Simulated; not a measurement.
MgTe (NiAs type) at its r2SCAN geometry. The base run uses HSE06 on a modest mesh; each further run changes one setting, sensibly or not. Doubtful ones may also carry a cap on iterations. All numbers are computed, and spin polarisation is off unless an edit sets a moment.

Base input:
```yaml
crystal:
  lattice:
    - [4.2102256343, 0.0, 0.0]
    - [-2.1051128171, 3.6461623549, 0.0]
    - [0.0, 0.0, 6.8610786165]
  atoms:
    - { symbol: Mg, position: [0.0, 0.0, 0.0] }
    - { symbol: Mg, position: [0.0, 0.0, 0.5] }
    - { symbol: Te, position: [0.3333333333, 0.6666666667, 0.25] }
    - { symbol: Te, position: [0.6666666667, 0.3333333333, 0.75] }
kpoints:
  mp_grid: { grid: [6, 6, 2] }
hamiltonian:
  xc: hse06
scf:
  occupations: { method: fixed }
  n_extra_bands: 5
output:
  forces: true
  stress: true
  eigenvalues: true
```

Base results:
```
Basis set: ecut = 420 eV, 2021 PW (Γ)
Symmetry: 24 space group operations
Space group: P63/mmc (ITA 194)
k-points: 14 of 72
Exchange kernel: α = 0.2500, screened, ω = 0.2079 Å⁻¹, Wigner–Seitz truncation, v(0) = 1035.3762 eV·Å³, q-mesh 6×6×2
hybrid SCF converged: 2 outer / 9 inner (+3 warm-up)
Free energy (F): -17820.763096 eV
Fermi energy:    7.242726 eV
--- Stress (GPa, compression-positive) ---
       -0.419912       0.000000       0.000000
        0.000000      -0.419912       0.000000
        0.000000       0.000000      -0.502107
  P = ⅓ Tr σ = -0.4473 GPa (-4.473 kbar)
--- Band table (eV; the first three rows and the last of 14) ---
  k-point 0: bands = […, 1.9149, 6.6205, 6.6205, 7.0805, 7.0805, 7.2427, 9.9662, 10.9703, 13.1733, 13.4503, …]
  k-point 1: bands = […, 4.0516, 4.0516, 6.8580, 6.8580, 6.8580, 6.8580, 11.0229, 11.0229, 13.0851, 13.0851, …]
  k-point 2: bands = […, 2.2357, 5.0182, 5.7641, 6.0869, 7.0575, 7.0727, 11.2450, 11.7032, 12.5303, 12.7541, …]
  k-point 13: bands = […, 2.9937, 2.9937, 3.3129, 3.3129, 6.4788, 6.4788, 11.4275, 11.4275, 11.4443, 11.4443, …]
```
The gap over this mesh is 1.501 eV.

Run as `dft run input.yaml --threads 4 --pin off --max-ram 3686MiB --backend cpu --events-out ev --progress --plain --runs-dir out`. Wall time 33 s on 4 threads of Arm Neoverse N1 (shared host), load about 0.9 per core; peak host memory 1.6 GiB.

Question: What happens with this change?
```yaml
hamiltonian:
  xc:
    exchange: pbe
    correlation: pbe
    exx: { coeff: 0.75, omega: 0.2078 }
```

Answer: That is 75 % exact exchange, screened with ω = 0.2078 1/Å, against HSE06's 25 % screened at 0.208 1/Å. The mean stress moves by -1.9 GPa and the gap on the mesh by +1.481 eV (to 2.982). Totals of different functionals aren't comparable.
```
Exchange kernel: α = 0.7500, screened, ω = 0.2078 Å⁻¹, Wigner–Seitz truncation, v(0) = 1036.0492 eV·Å³, q-mesh 6×6×2
hybrid SCF converged: 3 outer / 13 inner (+3 warm-up)
Free energy (F): -17841.049395 eV
Fermi energy:    6.257696 eV
--- Stress (GPa, compression-positive) ---
       -2.391163       0.000000       0.000000
        0.000000      -2.391163       0.000000
        0.000000       0.000000      -2.342519
  P = ⅓ Tr σ = -2.3749 GPa (-23.749 kbar)
```

Question: These lines are set or replaced. What follows?
```yaml
hamiltonian:
  pseudopotentials: { kind: paw, source: dft }
```

Answer: Another set of potentials replaces the default one; the cutoff becomes 640 eV and the cell holds 52 electrons (base 52). The mean stress moves by 0.0 GPa and the gap on the mesh by -0.006 eV (to 1.495). Totals and absolute levels hang on the potentials; gap and stress can be compared.
```
Basis set: ecut = 640 eV, 3887 PW (Γ)
hybrid SCF converged: 2 outer / 8 inner (+5 warm-up)
Free energy (F): -17825.584127 eV
Fermi energy:    7.665048 eV
--- Stress (GPa, compression-positive) ---
       -0.400856       0.000000       0.000000
        0.000000      -0.400856       0.000000
        0.000000       0.000000      -0.490110
  P = ⅓ Tr σ = -0.4306 GPa (-4.306 kbar)
--- Band table (eV; the first three rows and the last of 14) ---
  k-point 0: bands = […, 2.3359, 7.0427, 7.0427, 7.5027, 7.5027, 7.6650, 10.3818, 11.3892, 13.5948, 13.8704, …]
  k-point 1: bands = […, 4.4723, 4.4723, 7.2802, 7.2802, 7.2802, 7.2802, 11.4410, 11.4410, 13.5053, 13.5053, …]
  k-point 2: bands = […, 2.6566, 5.4392, 6.1853, 6.5086, 7.4798, 7.4951, 11.6624, 12.1226, 12.9486, 13.1742, …]
  k-point 13: bands = […, 3.4144, 3.4144, 3.7337, 3.7337, 6.9010, 6.9010, 11.8466, 11.8466, 11.8618, 11.8618, …]
```

Question: The input is altered as follows. How does the run end?
```yaml
hamiltonian:
  xc: { exchange: pbe, correlation: pbe, exx: { coeff: 0.15, omega: 0.1 } }
```

Answer: That is 15 % exact exchange, screened with ω = 0.1 1/Å, against HSE06's 25 % screened at 0.208 1/Å. The mean stress moves by +0.4 GPa and the gap on the mesh by -0.099 eV (to 1.402). Totals of different functionals aren't comparable. The program warns that on this mesh the truncation of the exchange isn't bounded, so part of the change can be an error of the mesh.
```
Exchange kernel: α = 0.1500, screened, ω = 0.1000 Å⁻¹, Wigner–Seitz truncation, v(0) = 3622.2807 eV·Å³, q-mesh 6×6×2
hybrid SCF converged: 2 outer / 8 inner (+3 warm-up)
Free energy (F): -17816.830567 eV
Fermi energy:    7.328513 eV
--- Stress (GPa, compression-positive) ---
       -0.047689       0.000000       0.000000
        0.000000      -0.047689       0.000000
        0.000000       0.000000      -0.158214
  P = ⅓ Tr σ = -0.0845 GPa (-0.845 kbar)
--- Band table (eV; the first three rows and the last of 14) ---
  k-point 0: bands = […, 2.1362, 6.7285, 6.7285, 7.1792, 7.1792, 7.3285, 9.8699, 10.9247, 13.1262, 13.3842, …]
  k-point 1: bands = […, 4.1947, 4.1947, 6.9615, 6.9615, 6.9615, 6.9615, 10.9577, 10.9577, 13.0298, 13.0298, …]
  k-point 2: bands = […, 2.4450, 5.1438, 5.8692, 6.2056, 7.1499, 7.1732, 11.1680, 11.6597, 12.4596, 12.6920, …]
  k-point 13: bands = […, 3.1793, 3.1793, 3.4957, 3.4957, 6.5905, 6.5905, 11.3913, 11.3913, 11.3939, 11.3939, …]
```

Spin-orbit coupling is left out, which matters wherever the heavy atoms make up the band edges.

The stress of a hybrid is loosely converged in these runs.

The meshes of the hybrids are coarse, so their gaps aren't converged to the digits shown.
